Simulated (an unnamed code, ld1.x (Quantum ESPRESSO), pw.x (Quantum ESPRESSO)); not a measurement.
# Equation-of-state test of one TM potential (Si (Z = 14))

* Element: Si
* Generator: ld1.x (Quantum ESPRESSO) 7.5
* Type: norm-conserving Troullier–Martins (Kleinman–Bylander form)
* Functional: LDA (PW92)
* Relativity: scalar-relativistic
* Frozen core: [Ne]
* Valence charge: 4
* Reference configuration: 3s2 3p2
* Partial waves: 3s (bound): rc 1.55 bohr; 3d channel at 0.25 Ry: rc 1.60 bohr; 3p (bound): rc 1.55 bohr
* Local potential: the p channel
* Core correction: none

Crystal test: fcc Si in pw.x 7.5, no spin, 15³ k-points, Fermi–Dirac smearing 0.01 Ry, cutoffs 55/220 Ry. The reference is all-electron LAPW (unnamed code) with the same functional, mesh and smearing; V0 and B0 come from Birch–Murnaghan fits to the pressures at five volumes. Errors are pseudo minus all-electron; Δ is the rms difference of the E(V) curves that follow from these fits, minima aligned, over ±6 % about the mean V0. Mesh and smearing are coarse, so the numbers serve the comparison and aren't converged zero-temperature values; the lattice is a test structure that the element need not adopt.

| V (Å³/atom) | P all-electron (GPa) | P pseudo (GPa) |
| --- | --- | --- |
| 13.158 | 5.68 | 5.14 |
| 13.504 | 2.89 | 2.42 |
| 13.850 | 0.45 | 0.03 |
| 14.196 | -1.71 | -2.08 |
| 14.543 | -3.61 | -3.93 |

All-electron: a0 = 3.818 Å (V0 = 13.92 Å³/atom), B0 = 90.0 GPa.

Pseudopotential: mean pressure error (GPa): -0.42; a0 (Å): 3.813; a0 error (%): -0.15; B0 error (%): -0.5; Δ (meV/atom): 1.3.

Q: At the middle volume, how do free energy and pressure move when the wave cutoff is lowered (ecutrho kept at four times it)?

A:

```json
{"cutoff (Ry)": "25", "shift of F (meV/atom)": "+180.4", "shift of P (GPa)": "-1.54"}
{"cutoff (Ry)": "33", "shift of F (meV/atom)": "+78.8", "shift of P (GPa)": "-2.33"}
{"cutoff (Ry)": "44", "shift of F (meV/atom)": "+5.4", "shift of P (GPa)": "-0.50"}
```

The run at the middle volume (120 k-points, 5 iterations) took about 5.5 s on one core of a shared host (Neoverse-V1, 32 threads, 247 GiB, load 16).
